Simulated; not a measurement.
An ordered 4-atom cell of BaCaSe2 on the rocksalt lattice (R-3m), relaxed with r2SCAN: 8 runs, each a construction of maximally localised Wannier functions. Space group R-3m (No. 166), trigonal; a = 4.442 Å, c = 21.889 Å in the conventional setting, 31.16 Å³ an atom. Ca has 6 Se at 3.04 Å; Ba has 6 Se at 3.26 Å; Se has 3 Ca at 3.04 Å and 3 Ba at 3.26 Å. Computed, not measured; no magnetism was allowed, and whether the structure is a known phase isn't checked.

```
CELL_PARAMETERS angstrom
2.22078 1.28217 7.29633
-2.22078 1.28217 7.29633
0.00000 -2.56433 7.29633
ATOMIC_POSITIONS crystal
Ca 0.00000 0.00000 0.00000
Ba 0.50000 0.50000 0.50000
Se 0.25880 0.25880 0.25880
Se 0.74120 0.74120 0.74120
```

Windows count from the top of the filled bands; a dash means that no such window was set (without an outer window there is no disentanglement). Rows marked drawn have settings drawn at random (some not listed).

| functional | SCF mesh | trial orbitals | functions | mesh | window (eV) | frozen (eV) | settings | Ω total (Å²) | Ω invariant (Å²) | largest spread (Å²) | least projectability | interpolation miss of the model's filled bands (eV, to the nearest computed level) |
| --- | --- | --- | --- | --- | --- | --- | --- | --- | --- | --- | --- | --- |
| PBE | 6×6×6 | Se s, Se p | 8 | 4×4×4 | – | – | chosen | 20.15 | 17.89 | 2.96 | 0.67 | 0.079 |
| PBE | 6×6×6 | Se s, Se p | 8 | 6×6×6 | – | – | chosen | 21.66 | 19.35 | 3.24 | 0.67 | 0.021 |
| PBE | 6×6×6 | Se p | 6 | 4×4×4 | – | – | chosen | 15.62 | 15.46 | 2.68 | 0.89 | 0.082 |
| r2SCAN | 6×6×6 | Se s, Se p | 8 | 4×4×4 | – | – | chosen | 19.76 | 17.49 | 2.93 | 0.66 | 0.066 |
| r2SCAN | 6×6×6 | Se p | 6 | 4×4×4 | – | – | chosen | 15.05 | 14.91 | 2.59 | 0.91 | 0.066 |
| HSE06 | 4×4×4 | Se s, Se p | 8 | 4×4×4 | – | – | chosen | 20.71 | 18.36 | 3.21 | 0.62 | – |
| HSE06 | 4×4×4 | Se p | 6 | 4×4×4 | – | – | chosen | 15.04 | 14.91 | 2.59 | 0.91 | – |
| PBE | 6×6×6 | Se s, Se p (loose tolerance) | 8 | 4×4×4 | – | – | drawn | 20.15 | 17.89 | 2.96 | 0.67 | 0.079 |

A dash in the last column means that the miss wasn't evaluated.

For Se s, Se p with PBE the spread goes 20.15 Å² (4×4×4), 21.66 Å² (6×6×6): finite differences on a coarse mesh understate it.

Spin-orbit coupling is left out.

Cost: 8 timed runs behind this (inputs of 4 atoms) took 4.4 s to 2.6 min of wall time each (median 7.1 s), on 4 threads of Arm Neoverse V2. Launch command: `dft run input.yaml --threads 4 --pin off --max-ram 3686MiB --backend cpu --events-out ev --progress --plain --runs-dir out`. The hosts were shared with other jobs. The program was a development build.
